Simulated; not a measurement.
Sc2TiN3: which arrangement of Sc and Ti?

The calculation used an electronic-structure code, DFT PBE, scalar-relativistic, plane waves, PAW. All cells share a 420 eV cutoff and Γ-centred k meshes spaced about 0.3 Å⁻¹ or finer (0.25 for metals, 2π included). No spin polarisation.

Temperature and zero-point effects are left out. Each row is a relaxed arrangement of Sc and Ti on shared sites of the rock salt type. The column n gives the unlike atoms among the 12 nearest shared sites, averaged over those sites; energies count from the lowest row.

```csv
row,space group,source,atoms,n (of 12),V (Å³/atom),gap on mesh (eV),ΔE (meV/atom)
1,P-3m1 (No. 164),invented,6,4.00,10.73,0,0.0
2,I4/mmm (No. 139),invented,6,5.33,10.76,0,?
3,C2/m (No. 12),invented,12,6.00,10.72,0,1.1
4,Immm (No. 71),invented,6,6.67,10.73,0,8.2
```

The cell of row 2:

```xyz
6
Lattice="-1.5641 1.5641 6.5999 1.5641 -1.5641 6.5999 1.5641 1.5641 -6.5999" Properties=species:S:1:pos:R:3 pbc="T T T"
Sc    0.0000    0.0000    8.7732
Sc    0.0000    0.0000    4.4266
Ti    0.0000    0.0000    0.0000
N     0.0000    0.0000    6.5999
N     0.0000    0.0000   11.0725
N     0.0000    0.0000    2.1273
```

Task: Take rows 1 and 4 to fix a model with nearest pairs alone, and estimate the missing value.

Result: The slope is (8.2 − 0.0)/(6.67 − 4.00) = 3.07 meV/atom for each unlike neighbour. At n = 5.33 that gives 0.0 + (3.07) × (5.33 − 4.00) = 4.1 meV/atom. The computed value is 18.1 meV/atom, so the model is off by -14.0. Nearest pairs aren't enough here: farther pairs and the strain of relaxing around atoms of unlike size count too.

The k mesh leaves some 4 meV/atom of noise in the energy of each metallic cell. Only small cells were tried; in real samples the shared sites are often disordered. Some structure types and database cells were kept out of the candidates from the start, so a known form may be missing.

Wall-clock times, where recorded: PBE cell relaxation (8 runs, 6 to 12 atoms), 10 s to 3.3 min each on one thread; PBE phonon run, 3.7 min on 3 threads. They ran on Intel Xeon 6975P-C (Granite Rapids). Launch command of the longest: `dft run input.yaml --threads 3 --pin off --max-ram 7680MiB --backend cpu --events-out ev --progress --plain --runs-dir out`. This isn't a like-for-like benchmark. The hosts were shared with other jobs. The program was a development build.
